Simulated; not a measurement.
```yaml
crystal:
  lattice:
    - [-2.0915777704, 2.0915777704, 7.2723642015]
    - [2.0915777704, -2.0915777704, 7.2723642015]
    - [2.0915777704, 2.0915777704, -7.2723642015]
  atoms:
    - { symbol: La, position: [0.0, 0.0, 0.0] }
    - { symbol: La, position: [0.75, 0.25, 0.5] }
    - { symbol: Si, position: [0.4165, 0.4165, 0.0] }
    - { symbol: Si, position: [0.1665, 0.6665, 0.5] }
    - { symbol: Si, position: [0.3335, 0.8335, 0.5] }
    - { symbol: Si, position: [0.5835, 0.5835, 0.0] }
basis:
  ecutwfc: 420
  ecutrho_ratio: 4
kpoints:
  mp_grid: { grid: [6, 6, 6] }
hamiltonian:
  xc: pbe
scf:
  occupations: { method: gaussian, width: 0.05 }
output:
  forces: true
  stress: true
  eigenvalues: true
relax:
  f_tol: 0.03
  max_steps: 60
  cell: { stress_tol: 0.3 }
```

Problem. What does this input ask for?

Solution. It asks for a full relaxation of cell and atoms of LaSi2 with PBE (scalar-relativistic), a cutoff of 420 eV (density cutoff 4 times that), a Γ-centred 6×6×6 mesh and Gaussian smearing of 0.05 eV, without spin polarisation. Stop at forces under 0.03 eV/Å and stress under 0.3 GPa, or after 60 steps. Forces, stress and eigenvalues are wanted.

Problem. How large is the problem?

Solution. 38 valence electrons, 2495 plane waves at Γ (in the final cell), 16 symmetry operations and 30 irreducible k-points; it took 28 SCF iterations in all.

Launched as:
```sh
dft run input.yaml --threads 4 --pin off --max-ram 8192MiB --backend cpu --events-out ev --progress --plain --runs-dir out
```

Problem. About how long does the run take on 4 threads of AMD EPYC 7R43 64-Core Processor (Zen 3) (shared host), and how much memory does it need?

Solution. About 23 s, with a peak of 0.56 GiB.

The compound is reported in the structure type of the start.
